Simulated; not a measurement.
All numbers below come from an electronic-structure code, DFT PBE, scalar-relativistic, plane waves, PAW. Cutoff 420 eV, Γ-centred 12×12×2 mesh (14-atom cell), Gaussian smearing of 0.10 eV, no spin polarisation.

Energies over the elements count from the elements' standard structures at the same level, with no fitted energy shifts.

Problem. Find a candidate trigonal metal made of B and Hf, with a formation energy near −0.63 eV/atom and about 14 Å³ per atom, in a cell of 14 atoms. Its symmetry should be P-3m1 (No. 164).

Solution. Hf4B3, space group P-3m1 (No. 164). Hf on its first site is surrounded by 12 Hf at 3.10–3.20 Å; Hf on its second site is surrounded by 12 B at 2.52–2.53 Å and 6 Hf at 3.17 Å; Hf on its third site has 6 B at 2.50 Å and 9 Hf at 3.17–3.24 Å; around B on its first site lie 3 B at 1.83 Å and 6 Hf at 2.50–2.52 Å; 3 more sites not described.

Space group P-3m1 (No. 164). a = 3.167 Å, b = 3.167 Å, c = 23.363 Å, α = 90.00°, β = 90.00°, γ = 120.00°
```
atom  site  symmetry       x       y       z
  Hf    2d       3m. 0.6667  0.3333  0.4439
  Hf    2c       3m. 0.0000  0.0000  0.9255
  Hf    2c       3m. 0.0000  0.0000  0.2222
  Hf    2d       3m. 0.6667  0.3333  0.6635
   B    2d       3m. 0.3333  0.6667  0.1490
   B    2d       3m. 0.6667  0.3333  0.1493
   B    2d       3m. 0.3333  0.6667  0.9999
```

The volume per atom is 14.49 Å³. The density is 12.22 g/cm³. The formation energy is −0.63 eV/atom and the gap on the 12×12×2 mesh of the 14-atom cell is 0 eV (a metal).

The structure comes from a proposed guess, relaxed at this level; another structure or a mixture of phases may lie lower. Other answers may fit too; this one was computed.

Spin–orbit coupling, which can matter for Hf, is left out. A later test with randomly moved atoms came back to the same energy, though modes that don't fit the test's cell weren't probed.

Timing: of two of the runs behind this (PBE cell relaxation; inputs of 14 atoms), the shorter took 58 s of wall time and the longer 3.7 min, on one thread of AMD EPYC 7R43 (Zen 3). Launch command: `dft run input.yaml --threads 1 --pin off --max-ram 2560MiB --backend cpu --events-out ev --progress --plain --runs-dir out`. The hosts were shared, so the times are rough. The program was a development build.
